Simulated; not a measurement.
What a trial cell of TaTlO2 relaxes into

Computed with DFT PBE, scalar-relativistic, plane waves, PAW. Cutoff 420 eV, Gaussian smearing, Γ-centred meshes. Cell and atoms relax first on a coarse mesh and then on a finer one. In between, the cell is made exact in the group found at 0.06 Å. In metals the finer mesh still leaves noise of several meV/atom or more. The steps can't lower the symmetry of their start. No spin polarisation in the relaxation; trial moments died out in a coarse test.

The guess for TaTlO2 was made by a generator: random cell by space group and Wyckoff sites (P6/mmm, No. 191). Lengths were set from tabulated atomic sizes, so they are only a guess.

```
CELL_PARAMETERS angstrom
3.30595 0.00000 0.00000
-1.65298 2.86304 0.00000
0.00000 0.00000 8.32367
ATOMIC_POSITIONS crystal
Ta 0.00000 0.00000 0.50000
Tl 0.00000 0.00000 0.00000
O 0.33333 0.66667 0.50000
O 0.66667 0.33333 0.50000
```

The zero of energy is the elements' standard structures at the same level (O₂ as a molecule); no fitted shifts are applied.

Question: Which structure results?

Answer: The symmetry stays P6/mmm (No. 191). The volume per atom shrinks by 8.0 %, from 19.7 to 18.1 Å³. The shortest distance goes from 1.91 Å (Ta–O and O–O) to 2.12 Å (Ta–O and O–O). The ratio c/a of the conventional cell changes by a factor of 0.67. The energy falls by about 0.95 eV/atom (the start's value is from the coarse mesh). Conventional cell: a = 3.669 Å, c = 6.216 Å. Ta has 6 O at 2.12 Å and 2 Tl at 3.11 Å; Tl has 2 Ta at 3.11 Å; O is surrounded by 3 Ta at 2.12 Å and 3 O at 2.12 Å.

Space group P6/mmm (No. 191). a = 3.669 Å, b = 3.669 Å, c = 6.216 Å, α = 90.00°, β = 90.00°, γ = 120.00°
```json
{"atom": "Ta", "site": "1b", "symmetry": "6/mmm", "x": "0.0000", "y": "0.0000", "z": "0.5000"}
{"atom": "Tl", "site": "1a", "symmetry": "6/mmm", "x": "0.0000", "y": "0.0000", "z": "0.0000"}
{"atom": "O", "site": "2d", "symmetry": "-6m2", "x": "0.3333", "y": "0.6667", "z": "0.5000"}
```

Question: Give its energy and gap.

Answer: The energy over the elements is −1.16 eV/atom and the gap on the 12×12×8 mesh of the 4-atom cell is 0 eV (a metal).

The last run used Gaussian smearing of 0.10 eV. Spin–orbit coupling, which can matter for Ta and Tl, is left out. Symmetry constrained the relaxation, so the result can be a saddle point. In all, the 4 runs took 62 s on 1 thread of Arm Neoverse V2 (shared host). Another cell of TaTlO2 relaxed alike, in P-6m2, lies 0.58 eV/atom lower, so this cell isn't the stable form at this level.
